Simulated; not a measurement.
Computed with DFT PBE, scalar-relativistic, plane waves, PAW. Cutoff 420 eV, Γ-centred meshes of about 0.25 Å⁻¹ or finer for metals and 0.3 Å⁻¹ for insulators (2π included), Gaussian smearing. No spin polarisation.

These relaxed cells of Al2GaN3 both derive from the zinc-blende structure, more or less distorted, and differ in how Al and Ga are arranged on its sites.

Cell 1.

```
Al Ga N
1.0
    -1.57430    4.72234    2.22349
     1.57430   -4.72234    2.22349
     1.57430    4.72234   -2.22349
Al Ga N
2 1 3
Direct
  0.66743 0.99978 0.66766
  0.33212 0.99978 0.33234
  0.00026 0.00026 0.00000
  0.08596 0.25703 0.82893
  0.42811 0.25703 0.17107
  0.73612 0.23612 0.50000
```

Cell 2.

```
Al Ga N
1.0
     3.14775    0.00000    0.00000
    -1.57387    2.72603    0.00000
     0.00000    0.00000    7.71139
Al Ga N
2 1 3
Direct
  0.66667 0.33333 0.66377
  0.33333 0.66667 0.33578
  0.00000 0.00000 0.00041
  0.66667 0.33333 0.90981
  0.33333 0.66667 0.58338
  0.00000 0.00000 0.25686
```

**Question.** Which ordering is lower in energy, and by how much?

**Answer.** Cell 1 (Imm2) is lower; cell 2 (P3m1) lies 5 meV/atom higher. Cell 1, 11.0 Å³/atom, gap 3.06 eV on its mesh: around Al lie 4 N at 1.90–1.91 Å; Ga is surrounded by 4 N at 1.96–1.98 Å; around N on a site of symmetry m lie 3 Al at 1.90–1.91 Å and 1 Ga at 1.98 Å; around N on a site of symmetry mm2 lie 2 Al at 1.90 Å and 2 Ga at 1.96 Å. Cell 2, 11.0 Å³/atom, gap 2.82 eV on its mesh: around Al on its first site lie 4 N at 1.90–1.92 Å; Al on its second site is surrounded by 4 N at 1.91–1.92 Å; Ga has 4 N at 1.95–1.98 Å; N on its first site is surrounded by 1 Al at 1.90 Å and 3 Ga at 1.95 Å; 2 more sites not described. Another cell of the search lies lower still, by 14 meV/atom.

Kohn–Sham gaps at this level usually fall short of measured ones. Cells relaxed within their symmetry can be saddle points. Other orderings may lie lower.

Cost: 3 of the runs behind this (PBE cell relaxation; inputs of 6 to 12 atoms) took 1.8 to 4 min of wall time each, on one thread of Arm Neoverse N1. Launch command: `dft run input.yaml --threads 1 --pin off --max-ram 2560MiB --backend cpu --events-out ev --progress --plain --runs-dir out`. The hosts were shared, so the times are rough. The program was a development build.
